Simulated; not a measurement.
Theory: DFT PBE, scalar-relativistic, plane waves, PAW. Settings: cutoff 420 eV, Γ-centred meshes spaced at most about 0.3 Å⁻¹, and about 0.25 Å⁻¹ or finer for metals (2π included), Gaussian smearing. No spin polarisation.

Temperature and zero-point effects are left out.

Two forms of Ge3As2 were relaxed alike.

A.

```yaml
crystal:
  lattice:
    - [3.40953, -5.19176, 0.00000]
    - [3.40953, 5.19176, 0.00000]
    - [0.00000, 0.00000, 5.76395]
  atoms:
    - { symbol: Ge, position: [0.00000, 0.00000, 0.50000] }
    - { symbol: Ge, position: [0.50000, 0.50000, 0.00000] }
    - { symbol: Ge, position: [0.09400, 0.40600, 0.25000] }
    - { symbol: Ge, position: [0.40600, 0.09400, 0.75000] }
    - { symbol: Ge, position: [0.59400, 0.90600, 0.25000] }
    - { symbol: Ge, position: [0.90600, 0.59400, 0.75000] }
    - { symbol: As, position: [0.66174, 0.33826, 0.37289] }
    - { symbol: As, position: [0.83826, 0.16174, 0.87289] }
    - { symbol: As, position: [0.16174, 0.83826, 0.12712] }
    - { symbol: As, position: [0.33826, 0.66174, 0.62711] }
```

B.

```yaml
crystal:
  lattice:
    - [5.13087, 0.00000, 0.00000]
    - [0.00000, 3.76765, 0.00000]
    - [-1.53503, 0.00000, 5.87104]
  atoms:
    - { symbol: Ge, position: [0.21341, 0.50000, 0.12658] }
    - { symbol: Ge, position: [0.04797, 0.00000, 0.37488] }
    - { symbol: Ge, position: [0.55004, 0.00000, 0.11777] }
    - { symbol: As, position: [0.91917, 0.50000, 0.71773] }
    - { symbol: As, position: [0.58197, 0.00000, 0.71183] }
```

Problem. Which would you expect to be lower, and how large is the difference?

Solution. B is lower, by 64 meV/atom. A has space group Cmce (No. 64), 20.4 Å³/atom and no gap on its mesh; B has space group Pm (No. 6), 22.7 Å³/atom and no gap. Counting As atoms around Ge (those within 1.25 times the shortest such distance or 1.15 times the sum of covalent radii; a plus sign parts nearer from farther groups; the shortest distance is added where it is long for a bond; a slash parts the counts of unlike sites), A has Ge 2/4 and B has Ge 1/3+1 from 3.0 Å. B holds Ge–Ge nets (shortest 2.57 Å) and As–As chains (shortest 2.55 Å); in A the shortest Ge–Ge distance is 2.76 Å, near bonding range too and the shortest As–As distance is 3.42 Å. The lower one is the more open, so pressure narrows the difference. Even the lower one lies +0.15 eV/atom against the reference forms of the elements (uncorrected), so neither is stable at this level. In A, Ge on a site of symmetry 2/m has 2 As at 2.73 Å and 4 Ge at 2.76 Å; Ge on a site of symmetry 2 is surrounded by 4 As at 2.64–2.76 Å and 2 Ge at 2.76 Å; As has 5 Ge at 2.64–2.76 Å. In B, around Ge on its first site lie 1 As at 2.56 Å and 4 Ge at 2.57–2.68 Å; around Ge on its second site lie 3 Ge at 2.64–2.68 Å, 3 As at 2.98–3.00 Å, 1 Ge at 3.33 Å and 1 As at 3.52 Å; As on its first site has 2 As at 2.55 Å, 1 Ge at 2.56 Å and 2 Ge at 3.00 Å; 2 more sites not described. Both come from invented guesses. The lowest form computed isn't among them: it has space group Imm2 (No. 44), 23.0 Å³/atom and lies 28 meV/atom below the best shown.

The zero gap of Cmce may come from the functional, which often closes small gaps. Cells relaxed within their symmetry can be saddle points. Some structure types and database cells were kept out of the candidates from the start, so a known form may be missing.
